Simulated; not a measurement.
The calculation used an electronic-structure code, DFT PBE, scalar-relativistic, plane waves, PAW. All cells share a 420 eV cutoff and Γ-centred k meshes spaced at most about 0.3 Å⁻¹ (about 0.25 or finer for metals, 2π included). No spin polarisation.

Temperature and zero-point effects are left out.

Two relaxed structures of Ta2Nb3B:

1.

```cif
data_structure
_symmetry_space_group_name_H-M 'P4mm'
_symmetry_Int_Tables_number 99
_cell_length_a 3.2428
_cell_length_b 3.2428
_cell_length_c 9.1844
_cell_angle_alpha 90.000
_cell_angle_beta 90.000
_cell_angle_gamma 90.000
_cell_volume 96.58
loop_
_atom_site_label
_atom_site_type_symbol
_atom_site_symmetry_multiplicity
_atom_site_Wyckoff_symbol
_atom_site_fract_x
_atom_site_fract_y
_atom_site_fract_z
_atom_site_occupancy
Ta1 Ta 1 a 0.00000 0.00000 0.03127 1
Ta2 Ta 1 b 0.50000 0.50000 0.48512 1
Nb1 Nb 1 a 0.00000 0.00000 0.66834 1
Nb2 Nb 1 a 0.00000 0.00000 0.30359 1
Nb3 Nb 1 b 0.50000 0.50000 0.85121 1
B1 B 1 b 0.50000 0.50000 0.16047 1
```

2.

```cif
data_structure
_symmetry_space_group_name_H-M 'P4/mmm'
_symmetry_Int_Tables_number 123
_cell_length_a 3.2465
_cell_length_b 3.2465
_cell_length_c 9.1631
_cell_angle_alpha 90.000
_cell_angle_beta 90.000
_cell_angle_gamma 90.000
_cell_volume 96.58
loop_
_atom_site_label
_atom_site_type_symbol
_atom_site_symmetry_multiplicity
_atom_site_Wyckoff_symbol
_atom_site_fract_x
_atom_site_fract_y
_atom_site_fract_z
_atom_site_occupancy
Ta1 Ta 2 g 0.00000 0.00000 0.31639 1
Nb1 Nb 2 h 0.50000 0.50000 0.13393 1
Nb2 Nb 1 d 0.50000 0.50000 0.50000 1
B1 B 1 a 0.00000 0.00000 0.00000 1
```

**Question.** Which arrangement of the elements on these sites is preferred, and by what margin?

**Answer.** Cell 2 is lower, by 14 meV/atom. The two share one framework of sites and differ in which element sits where. Cell 1 has space group P4mm (No. 99), 16.1 Å³/atom and no gap on its mesh; cell 2 has space group P4/mmm (No. 123), 16.1 Å³/atom and no gap. Counting Nb or Ta atoms around B (for each partner element, those within 1.25 times its shortest distance or 1.15 times the sum of covalent radii, where it is the nearest in units of that sum or under 1.3), cell 1 and cell 2 both have B 10. In cell 1, Ta on its first site has 1 Nb at 2.50 Å, 4 B at 2.58 Å, 4 Nb at 2.83 Å, 4 Ta at 3.24 Å and 1 Nb at 3.33 Å; around Nb on its first site lie 4 Nb at 2.84 Å, 4 Ta at 2.84 Å, 5 Nb at 3.24–3.35 Å and 1 Ta at 3.33 Å; B has 4 Ta at 2.58 Å, 4 Nb at 2.64 Å, 1 Nb at 2.84 Å, 1 Ta at 2.98 Å and 4 B at 3.24 Å; 3 more sites not described. In cell 2, Ta is surrounded by 8 Nb at 2.84–2.85 Å, 1 B at 2.90 Å and 5 Ta at 3.25–3.36 Å; Nb on a site of symmetry 4mm has 1 Nb at 2.45 Å, 4 B at 2.60 Å, 4 Ta at 2.84 Å and 5 Nb at 3.25–3.35 Å; B is surrounded by 8 Nb at 2.60 Å, 2 Ta at 2.90 Å and 4 B at 3.25 Å; 1 more site not described. Both come from invented guesses. The lowest form computed isn't among them: it has space group I4/mmm (No. 139), 16.7 Å³/atom and lies 67 meV/atom below the best shown.

The k mesh leaves some 4 meV/atom of noise in the energy of each metallic cell. Spin–orbit coupling, which can matter for Ta, is left out. Cells relaxed within their symmetry can be saddle points.
